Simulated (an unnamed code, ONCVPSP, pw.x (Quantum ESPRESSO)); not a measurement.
**From atom to crystal: ONCV potential for Mg (Z = 12)**

ONCVPSP 4.0.1.1 (patched build) input, shortened (lines: element, Z, core and valence counts, functional; n l f; lmax; l rc ep ncon nbas qcut; lloc lpopt rc5 dvloc0; l nproj debl; icmod fcfact rcfact), LDA (Perdew-Wang 92), scalar-relativistic:

```
  Mg 12.00    3    1  -001012      upf
    1    0    2.00
    2    0    2.00
    2    1    6.00
    3    0    2.00
    2
    0    2.65    0.00    4    9    3.30
    1    2.10    0.12    5    9    3.90
    2    2.65    0.40    3    6    5.20
    4    5    1.40    0.00
    0    2    3.90
    1    2    3.80
    2    1    3.50
    2    0.40    1.10
```

Crystal test: bcc Mg in pw.x 7.5, no spin, 13³ k-points, Fermi–Dirac smearing 0.01 Ry, cutoffs 50/200 Ry. The lattice is a test structure that the element need not adopt, and mesh and smearing are coarse.

pw.x input:

```
&control
  calculation='scf', prefix='x', pseudo_dir='./', outdir='./tmp', tstress=.true., disk_io='none'
/
&system
  ibrav=0, nat=1, ntyp=1, ecutwfc=50, ecutrho=200, nbnd=8,
  occupations='smearing', smearing='fd', degauss=0.01
/
&electrons
  conv_thr=1e-09, mixing_beta=0.4, electron_maxstep=70
/
ATOMIC_SPECIES
Mg 1.0 Mg.UPF
CELL_PARAMETERS angstrom
  -1.75378771 1.75378771 1.75378771
  1.75378771 -1.75378771 1.75378771
  1.75378771 1.75378771 -1.75378771
ATOMIC_POSITIONS crystal
Mg 0.0000 0.0000 0.0000
K_POINTS automatic
13 13 13 0 0 0
```

```bash
pw.x < Mg.scf.in > Mg.scf.out
```

Problem. How does the run end?

Solution. It converges; the pressure is -0.45 GPa against 0.17 GPa from all-electron LAPW. This is a poor potential for the solid. The log shows:

```
     using ibrav=0 with symmetry is DISCOURAGED, use correct ibrav instead
     lattice parameter (alat)  =       5.7403  a.u.
     unit-cell volume          =     145.6088 (a.u.)^3
     number of electrons       =         2.00
     number of Kohn-Sham states=            8
     kinetic-energy cutoff     =      50.0000  Ry
     charge density cutoff     =     200.0000  Ry
     scf convergence threshold =      1.0E-09
     Exchange-correlation= SLA  PW   NOGX NOGC
     number of k points=    84  Fermi-Dirac smearing, width (Ry)=  0.0100
     iteration #  1     ecut=    50.00 Ry     beta= 0.40
     total energy              =      -2.60518117 Ry
     estimated scf accuracy    <       0.00382043 Ry
     iteration #  2     ecut=    50.00 Ry     beta= 0.40
     total energy              =      -2.60478221 Ry
     estimated scf accuracy    <       0.00130921 Ry
     iteration #  3     ecut=    50.00 Ry     beta= 0.40
     total energy              =      -2.60480016 Ry
     estimated scf accuracy    <       0.00000005 Ry
     iteration #  4     ecut=    50.00 Ry     beta= 0.40
     total energy              =      -2.60480103 Ry
     estimated scf accuracy    <          6.1E-09 Ry
     iteration #  5     ecut=    50.00 Ry     beta= 0.40
     total energy              =      -2.60480103 Ry
     estimated scf accuracy    <          4.6E-09 Ry
     iteration #  6     ecut=    50.00 Ry     beta= 0.40
     the Fermi energy is     3.8213 ev
!    total energy              =      -2.60480103 Ry
     estimated scf accuracy    <          5.9E-10 Ry
     smearing contrib. (-TS)   =      -0.00211362 Ry
     The total energy is F=E-TS. E is the sum of the following terms:
     one-electron contribution =       1.33943536 Ry
     hartree contribution      =       0.00371271 Ry
     xc contribution           =      -1.74967524 Ry
     ewald contribution        =      -2.19616024 Ry
     convergence has been achieved in   6 iterations
          total   stress  (Ry/bohr**3)                   (kbar)     P=       -4.55
     Message from routine punch:
     Nothing written, as per user request (disk_io='none')
```

Cost: one of the runs behind this, made with ONCVPSP, took 2.2 s (wall time) on one thread of Intel Xeon 6975P-C. Command: `oncvpsp.x < Mg.dat > Mg.out`. The host was shared, so the time is rough.
